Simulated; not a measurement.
Two states of TiAs

```xyz
8
Lattice="5.8499 0.0000 0.0000 -0.0474 -6.4022 0.0000 0.0000 0.0000 11.0903" Properties=species:S:1:pos:R:3 pbc="T T T"
Ti    0.0229   -1.0032    2.4623
Ti    5.7133   -5.3241    0.7264
Ti    2.9752   -4.3691    0.8890
Ti    2.9183   -1.9777    2.4912
As    1.1647   -3.9498    2.4382
As    4.6985   -2.4486    0.9069
As    1.6026   -0.7812    0.8298
As    3.9697   -5.6239    2.4279
```

Level: r2SCAN, with U_eff = 4.77 eV on Ti d (all-electron-ortho-atomic projectors); 500 eV; 3×3×1 (shifted by 0.5, 0.5, 0 steps) mesh; gaussian occupations (width 0.0265 eV); the program, fixed geometry.

State A: Ti1 up, Ti2 up, Ti3 up, Ti4 up (collinear spin). State B: Ti1 down, Ti2 down, Ti3 down, Ti4 up (collinear spin).

Task: Compare the two self-consistent states.

Result: State A is lower by 9.9 meV an atom at zero smearing. So small a gap isn't resolved on this mesh where a state is a metal.

```
state  free energy (meV/atom)  largest moment in a small sphere (μB)  net moment (μB/cell)  gap on mesh (eV)  pressure (GPa)  largest force (eV/Å)
    A                     0.0                                   1.45                  6.67             metal             7.0                  4.67
    B                     9.9                                   1.45                  3.33             metal             7.1                  4.89
```

Origin: a slab in vacuum, so it need not be a known compound. Caveats: the exchange-correlation potential is rough where the density is thin; the k mesh is coarse if the cell is a metal; atoms or cell far from equilibrium; stress is the mean over slab and vacuum.

Run times: of two timed runs behind this (inputs of 8 atoms), the shorter took 5.5 min of wall time and the longer 5.7 min, on one thread (processor not recorded). The program was a development build.
